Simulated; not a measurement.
Method: DFT PBE, scalar-relativistic, plane waves, PAW, and for the lanthanide a 4f-in-core norm-conserving potential. Settings: cutoff 660 eV, Γ-centred meshes spaced at most about 0.3 Å⁻¹, and about 0.25 Å⁻¹ or finer for metals (2π included), Gaussian smearing. No spin polarisation in the final relaxations.

All energies are static (0 K, no zero-point motion). All come from trial cells, and lower structures may exist.

Question: Which of these relaxed structures of PrSb is the lowest in energy?
A.

```
Pr Sb
1.0
     4.15061    0.00000    0.00000
     0.00000    4.15061    0.00000
     0.00000    0.00000    3.43572
Pr Sb
1 1
Direct
  0.50000 0.50000 0.50000
  0.00000 0.00000 0.00000
```

B.

```
Pr Sb
1.0
     4.49498    0.00000    0.00000
     0.00000    4.49498    0.00000
     0.00000    0.00000    3.57897
Pr Sb
1 1
Direct
  0.50000 0.50000 0.00000
  0.00000 0.00000 0.00000
```

C.

```
Pr Sb
1.0
     3.92209    0.00000    0.00000
     0.00000    3.92209    0.00000
     0.00000    0.00000    3.92209
Pr Sb
1 1
Direct
  0.00000 0.00000 0.00000
  0.50000 0.50000 0.50000
```

D.

```
Pr Sb
1.0
     0.00000    3.21748    3.21748
     3.21748    0.00000    3.21748
     3.21748    3.21748    0.00000
Pr Sb
1 1
Direct
  0.00000 0.00000 0.00000
  0.50000 0.50000 0.50000
```

Answer: D. It has the rock salt type, space group Fm-3m (No. 225); the next, A, with the tetragonally distorted caesium chloride type, space group P4/mmm (No. 123), lies 260 meV/atom higher. Counting Sb atoms around Pr (those within 1.25 times the shortest such distance or 1.15 times the sum of covalent radii, 1.27 where that leaves under three), the lowest has Pr 6 and the next has Pr 8.

Spin–orbit coupling, which can matter for Sb, is left out. Cells relaxed within their symmetry can be saddle points. The part of the Crystallography Open Database at hand lists PrSb in space groups No. 123, 225; sharing a group (Fm-3m and P4/mmm) doesn't make a cell the listed structure. Some types were kept out of the candidates beforehand, so the set may lack a known form.

The lanthanide is trivalent by construction, without f bands, f moments or other valences.

Cost: 4 of the runs behind this (PBE cell relaxation; inputs of 2 atoms) took 99 s to 6 min of wall time each, on one thread of Intel Xeon at 2.5 GHz (Skylake/Cascade Lake). Launch command: `dft run input.yaml --threads 1 --pin off --max-ram 2560MiB --backend cpu --events-out ev --progress --plain --runs-dir out`. The hosts were shared, so the times are rough. The program was a development build.
